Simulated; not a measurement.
Method: DFT PBE, scalar-relativistic, plane waves, PAW. Cutoff 420 eV, Γ-centred meshes of about 0.25 Å⁻¹ or finer for metals and 0.3 Å⁻¹ for insulators (2π included), Gaussian smearing. No spin polarisation.

All energies are static (0 K, no zero-point motion).

Two relaxed structures of SnGe7:

A.

```cif
data_structure
_symmetry_space_group_name_H-M 'P6_3mc'
_symmetry_Int_Tables_number 186
_cell_length_a 8.2826
_cell_length_b 8.2826
_cell_length_c 6.8240
_cell_angle_alpha 90.000
_cell_angle_beta 90.000
_cell_angle_gamma 120.000
_cell_volume 405.42
loop_
_atom_site_label
_atom_site_type_symbol
_atom_site_symmetry_multiplicity
_atom_site_Wyckoff_symbol
_atom_site_fract_x
_atom_site_fract_y
_atom_site_fract_z
_atom_site_occupancy
Sn1 Sn 2 b 0.33333 0.66667 0.56337 1
Ge1 Ge 6 c 0.67962 0.83981 0.43097 1
Ge2 Ge 2 b 0.66667 0.33333 0.45574 1
Ge3 Ge 6 c 0.83568 0.67136 0.56266 1
```

B.

```cif
data_structure
_symmetry_space_group_name_H-M 'P-43m'
_symmetry_Int_Tables_number 215
_cell_length_a 5.8808
_cell_length_b 5.8808
_cell_length_c 5.8808
_cell_angle_alpha 90.000
_cell_angle_beta 90.000
_cell_angle_gamma 90.000
_cell_volume 203.38
loop_
_atom_site_label
_atom_site_type_symbol
_atom_site_symmetry_multiplicity
_atom_site_Wyckoff_symbol
_atom_site_fract_x
_atom_site_fract_y
_atom_site_fract_z
_atom_site_occupancy
Sn1 Sn 1 a 0.00000 0.00000 0.00000 1
Ge1 Ge 4 e 0.25826 0.25826 0.25826 1
Ge2 Ge 3 c 0.00000 0.50000 0.50000 1
```

Question: Which is lower in energy, and by how much?

Answer: B is lower, by 10 meV/atom. A has Sn and Ge ordered on lonsdaleite sites, space group P6_3mc (No. 186), 25.3 Å³/atom and no gap on its mesh; B has Sn and Ge ordered on diamond sites, space group P-43m (No. 215), 25.4 Å³/atom and no gap. In A, around Sn lie 4 Ge at 2.64–2.68 Å; around Ge on a site of symmetry m lie 3 Ge at 2.50–2.51 Å and 1 Sn at 2.64 Å; Ge on a site of symmetry 3m has 3 Ge at 2.53 Å and 1 Sn at 2.68 Å; 1 more site not described. In B, Sn has 4 Ge at 2.63 Å; Ge on a site of symmetry 3m is surrounded by 3 Ge at 2.52 Å and 1 Sn at 2.63 Å; around Ge on a site of symmetry -42m lie 4 Ge at 2.52 Å. Both come from trial cells of a structure search.

The zero gap of P6_3mc, P-43m may come from the functional, which often closes small gaps. With atoms moved at random, B came back. A had no clear such test and can be a saddle point.

Cost: of two of the runs behind this (PBE cell relaxation; inputs of 8 to 16 atoms), the shorter needed 1.8 min of wall time and the longer 10 min, on one thread of Intel Xeon at 2.7 GHz. Launch command: `dft run input.yaml --threads 1 --pin off --max-ram 2560MiB --backend cpu --events-out ev --progress --plain --runs-dir out`. The hosts were shared with other jobs. The program was a development build.
